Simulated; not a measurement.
Ti₄AlN₃ under strain: Coordination and ⁴⁹Ti quadrupole coupling

Cell: a COD entry, relaxed with PBE at fixed cell and then changed (z compressed by 1 %, ions relaxed).

```
Ti Al N
1.0
     2.99100    0.00000    0.00000
    -1.49550    2.59028    0.00000
     0.00000    0.00000   23.16204
Ti Al N
8 2 6
Direct
  0.00000 0.00000 0.15480
  0.00000 0.00000 0.65480
  0.00000 0.00000 0.34520
  0.00000 0.00000 0.84520
  0.33333 0.66667 0.05402
  0.66667 0.33333 0.55402
  0.33333 0.66667 0.44598
  0.66667 0.33333 0.94598
  0.33333 0.66667 0.25000
  0.66667 0.33333 0.75000
  0.00000 0.00000 0.00000
  0.00000 0.00000 0.50000
  0.66667 0.33333 0.10594
  0.33333 0.66667 0.60594
  0.66667 0.33333 0.39406
  0.33333 0.66667 0.89406
```

Sites (sets of like atoms) are named by element and the number of their first atom in this list.

All values are calculated (DFT, PBE, plane waves and PAW, scalar-relativistic, 420 eV cutoff, Γ-centred 14×14×2 k-points, Fermi–Dirac smearing 0.05 eV), not measured.

Q(⁴⁹Ti) = 247.0 mb.

Question: Rank these Ti sites by |C_Q|, smallest first.
A. Ti5: 6 N at 2.10–2.13 Å
B. Ti1: 3 N at 2.06 Å

Answer: A (2.66 MHz, η = 0.00), B (8.17 MHz, η = 0.00).

An axis of threefold or higher order runs through Ti5 and Ti1, so V_zz lies along it and η is zero.

The run finds no gap above 0.1 eV (a metal, or nearly one), so the gradients can move by 10 % or more with the k-mesh.

Run time: the run behind this (16 atoms in its input) took 33 s of wall time on 4 threads of Intel Xeon Platinum 8259CL (Skylake/Cascade Lake), with a peak memory of 1.1 GiB. The command was `dft run input.yaml --threads 4 --pin off --max-ram 8192MiB --backend cpu --events-out ev --progress --plain --runs-dir out`. The host was shared, so the time is rough. The program was a development build.
